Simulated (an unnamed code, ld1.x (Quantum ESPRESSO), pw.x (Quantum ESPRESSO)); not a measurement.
## vanadium (V): does the TM potential hold in the solid?

* Element: vanadium
* Generator: ld1.x (Quantum ESPRESSO) 7.5
* Type: norm-conserving Troullier–Martins (Kleinman–Bylander form)
* Functional: PBEsol
* Relativity: scalar-relativistic
* Frozen core: [Ar]
* Valence charge: 5
* Reference configuration: 3d3.5 4s1.5 4p0
* Partial waves: 4s (bound): rc 2.00 bohr; 3d (bound): rc 1.25 bohr; 4p (bound, empty): rc 2.50 bohr
* Local potential: the p channel
* Core correction: Bessel-smoothed model core inside 1.30 bohr

Crystal test: bcc V in pw.x 7.5, no spin, 16³ k-points, Fermi–Dirac smearing 0.01 Ry, cutoffs 170/680 Ry. The reference is all-electron LAPW (unnamed code) with the same functional, mesh and smearing; V0 and B0 come from Birch–Murnaghan fits to the pressures at five volumes. Errors are pseudo minus all-electron; Δ is the rms difference of the E(V) curves that follow from these fits, minima aligned, over ±6 % about the mean V0. Mesh and smearing are coarse, so the numbers serve the comparison and aren't converged zero-temperature values; the lattice is a test structure that the element need not adopt.

All-electron: a0 = 2.962 Å (V0 = 12.99 Å³/atom), B0 = 194.1 GPa.

How far does the potential miss the all-electron equation of state?

mean pressure error (GPa): +47.65. The pressure does not cross zero within the volumes sampled, so no fit is given. This is a poor potential for the solid. Note: ghost state, extra bound levels that the all-electron valence spectrum of the same l lacks: s at -220.1 eV. A true bound ghost makes a file unfit for plane-wave use. Atomic configuration tests: 1 of 7 tests not solved or not reliable.

```tsv
V (Å³/atom)	P all-electron (GPa)	P pseudo (GPa)
12.276	12.20	61.09
12.599	6.29	54.56
12.922	1.03	48.73
13.245	-3.64	43.40
13.568	-7.79	38.56
```

At the middle volume, how do free energy and pressure move when the wave cutoff is lowered (ecutrho kept at four times it)?

```tsv
cutoff (Ry)	shift of F (meV/atom)	shift of P (GPa)
76	+3511.5	-109.50
102	+489.9	-9.91
136	+48.6	+0.76
```

Input at the middle volume:

```
&control
  calculation='scf', prefix='x', pseudo_dir='./', outdir='./tmp', tstress=.true., disk_io='low'
/
&system
  ibrav=0, nat=1, ntyp=1, ecutwfc=170, ecutrho=680, nbnd=9,
  occupations='smearing', smearing='fd', degauss=0.01
/
&electrons
  conv_thr=1e-09, mixing_beta=0.4, electron_maxstep=70
/
ATOMIC_SPECIES
V 1.0 V.UPF
CELL_PARAMETERS angstrom
  -1.47827959 1.47827959 1.47827959
  1.47827959 -1.47827959 1.47827959
  1.47827959 1.47827959 -1.47827959
ATOMIC_POSITIONS crystal
V 0.0000 0.0000 0.0000
K_POINTS automatic
16 16 16 0 0 0
```

```bash
pw.x < V.scf.in > V.scf.out
```

Lines of the output:

```
Message from routine setup:
     using ibrav=0 with symmetry is DISCOURAGED, use correct ibrav instead
     lattice parameter (alat)  =       4.8386  a.u.
     unit-cell volume          =      87.2020 (a.u.)^3
     number of electrons       =         5.00
     number of Kohn-Sham states=            9
     kinetic-energy cutoff     =     170.0000  Ry
     charge density cutoff     =     680.0000  Ry
     scf convergence threshold =      1.0E-09
     Exchange-correlation= PBESOL
     number of k points=   145  Fermi-Dirac smearing, width (Ry)=  0.0100
     iteration #  1     ecut=   170.00 Ry     beta= 0.40
     total energy              =     -60.94229163 Ry
     estimated scf accuracy    <       0.05333836 Ry
     iteration #  2     ecut=   170.00 Ry     beta= 0.40
     total energy              =     -60.94631620 Ry
     estimated scf accuracy    <       0.01850741 Ry
     iteration #  3     ecut=   170.00 Ry     beta= 0.40
     total energy              =     -60.94668979 Ry
     estimated scf accuracy    <       0.00014167 Ry
     iteration #  4     ecut=   170.00 Ry     beta= 0.40
     total energy              =     -60.94671847 Ry
     estimated scf accuracy    <       0.00000281 Ry
     iteration #  5     ecut=   170.00 Ry     beta= 0.40
     total energy              =     -60.94671795 Ry
     estimated scf accuracy    <       0.00000352 Ry
     iteration #  6     ecut=   170.00 Ry     beta= 0.40
     the Fermi energy is    11.2663 ev
!    total energy              =     -60.94671869 Ry
     estimated scf accuracy    <          3.9E-10 Ry
     smearing contrib. (-TS)   =      -0.00775006 Ry
     The total energy is F=E-TS. E is the sum of the following terms:
     one-electron contribution =     -23.08037906 Ry
     hartree contribution      =       1.23502172 Ry
     xc contribution           =     -22.80948429 Ry
     ewald contribution        =     -16.28412700 Ry
     convergence has been achieved in   6 iterations
          total   stress  (Ry/bohr**3)                   (kbar)     P=      487.30
```

The run at the middle volume (145 k-points, 6 iterations) took about 40 s on one core of a shared host (Neoverse-V2, 96 threads, 371 GiB, load 58).
